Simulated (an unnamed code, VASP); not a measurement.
## GaSb in VASP and in the unnamed code

INCAR

```
SYSTEM = GaSb
PREC = Accurate ; ENCUT = 520
EDIFF = 1E-6 ; ISMEAR = -1
SIGMA = 0.02 ; LREAL = .False.
LASPH = .True. ; NELM = 60
ALGO = Normal ; ISIF = 2
LWAVE = .False. ; LCHARG = .False.
GGA = PE ; NBANDS = 16
```

File KPOINTS:

```
Automatic mesh
0
Gamma
  8 8 8
  0 0 0
```

File POSCAR:

```
GaSb
1.0
   -0.0763403821      3.0658787992      3.0658787992
    3.0658787992     -0.0763403821      3.0658787992
    2.9895384171      2.9895384171      0.0000000000
Ga Sb
1 1
Direct
   -0.0033109207     -0.0033109207      0.0033109207
    0.2533109207      0.2533109207      0.2466890793
```

Input for the unnamed code:

```yaml
crystal:
  lattice:
    - [-0.0763403821, 3.0658787992, 3.0658787992]
    - [3.0658787992, -0.0763403821, 3.0658787992]
    - [2.9895384171, 2.9895384171, 0.0]
  atoms:
    - { symbol: Ga, position: [-0.0033109207, -0.0033109207, 0.0033109207] }
    - { symbol: Sb, position: [0.2533109207, 0.2533109207, 0.2466890793] }
kpoints:
  mp_grid: { grid: [8, 8, 8] }
  band_path:
    path:
      - [0.0, 0.0, 0.0]
      - [-0.5, -0.5, 0.0]
      - [-0.375, -0.375, 0.25]
      - [-0.375, 0.0, 0.375]
      - [0.0, 0.0, 0.5]
      - [-0.5, -0.25, 0.25]
    npoints: 1
hamiltonian:
  xc: pbe
scf:
  occupations: { method: fermi_dirac, width: 0.02 }
  n_extra_bands: 4
output:
  forces: true
  stress: true
  eigenvalues: true
```

Change from the starting cell: shear_xy strain -5.0%.

Alike in both runs: task single point; functional PBE; k mesh 8 × 8 × 8; occupations fermi-dirac, width 0.02 eV; no spin polarisation.

```csv
,VASP,unnamed code
version,VASP 6.6.1,unnamed code
potentials or method,"VASP PAW PBE potentials, release 64 (Ga_d, Sb)","plane waves, PAW"
plane-wave cutoff (eV),520,420
valence electrons in the cell,18,28
```

```tsv
	VASP	unnamed code	unnamed code less VASP
pressure (GPa)	2.1	2.0	-0.07
largest component of the traceless stress (GPa)	2.02	2.02	+0.003
rms of the force components (eV/Å)	0.029	0.029	-0.0006
```

Atom by atom the forces differ by 0.001 eV/Å (rms over components). With one functional, cell and mesh, what is left measures potentials, basis and numerics. The two sets of potentials don't hold the same shells in valence.

Caveats: spin-orbit coupling is left out, which moves the levels of the heavy elements. A k mesh can miss the band edges.

How long it took:

|  | VASP | unnamed code |
| --- | --- | --- |
| wall time | not given | 1.7 s |
| run on | 1 core | 4 threads |
| processor | Intel Xeon Platinum 8559C (Emerald Rapids) | not recorded |
| launch command | `mpirun -np 1 vasp_std > vasp.out` | `dft run input.yaml --threads 4 --pin off --max-ram 3686MiB --backend cpu --events-out ev --progress --plain --runs-dir out` |

Each time is that of a single run on a shared host, so it is rough. A time includes anything else that the run computed. The unnamed code was a development build. These times show the scale of the cost.
